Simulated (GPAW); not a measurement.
CuO:

```
Cu O
1.0
     0.00000    2.32725    2.32725
     2.32725    0.00000    2.32725
     2.32725    2.32725    0.00000
Cu O
1 1
Direct
  0.00000 0.00000 0.00000
  0.25000 0.25000 0.25000
```

Measurements of this composition are mostly on another form, of space group No. 15.

- Program: GPAW 26.7.0
- Task: single point
- Functional: PBE
- Potentials or basis: GPAW PAW data sets (gpaw-data 1.2.1)
- Cutoff: 800 eV
- Basis: pw
- k mesh: 10 × 10 × 10
- Occupations: fermi-dirac, width 0.05 eV
- Spin: no spin polarisation

On this cell: pressure -8.5 GPa; largest force zero by symmetry; band gap on the k mesh none (metal or under the smearing width).

The same run follows on a disturbed copy (atoms moved at random, drawn with an rms of 0.05 Å):

```xyz
2
Lattice="0.0000 2.3273 2.3273 2.3273 0.0000 2.3273 2.3273 2.3273 0.0000" Properties=species:S:1:pos:R:3 pbc="T T T"
Cu    0.0035    0.0118    0.0065
O     1.1878    1.1898    1.1175
```

Problem. What changes?

Solution. The energy (extrapolated to zero smearing) moves by +2.4 meV/atom; pressure -8.3 GPa; largest force 0.192 eV/Å; band gap on the k mesh none (metal or under the smearing width).

Forces on the atoms (eV/Å):
```
Cu   0.081  0.070 -0.159
O   -0.081 -0.070  0.159
```

Stress tensor (GPa, compression positive):
```
-8.26  0.84 -0.43
 0.84 -8.25 -0.47
-0.43 -0.47 -8.29
```

Caveats: with this Cu data set, volumes or pressures lay over 1.5 % or 2 GPa off other programs in two to four cells of ten; an odd number of electrons without spin polarisation forces a metal; a magnetic or distorted state may lie lower; the run has no spin polarisation; semilocal functionals often make such compounds metallic where correlation or magnetic order opens a gap, which also shifts bond lengths.

Of two timed runs behind this (PBE single point; inputs of 2 atoms), the shorter needed 31 s of wall time and the longer 5.1 min, on one thread of Arm Neoverse V1. The hosts were shared with other jobs.
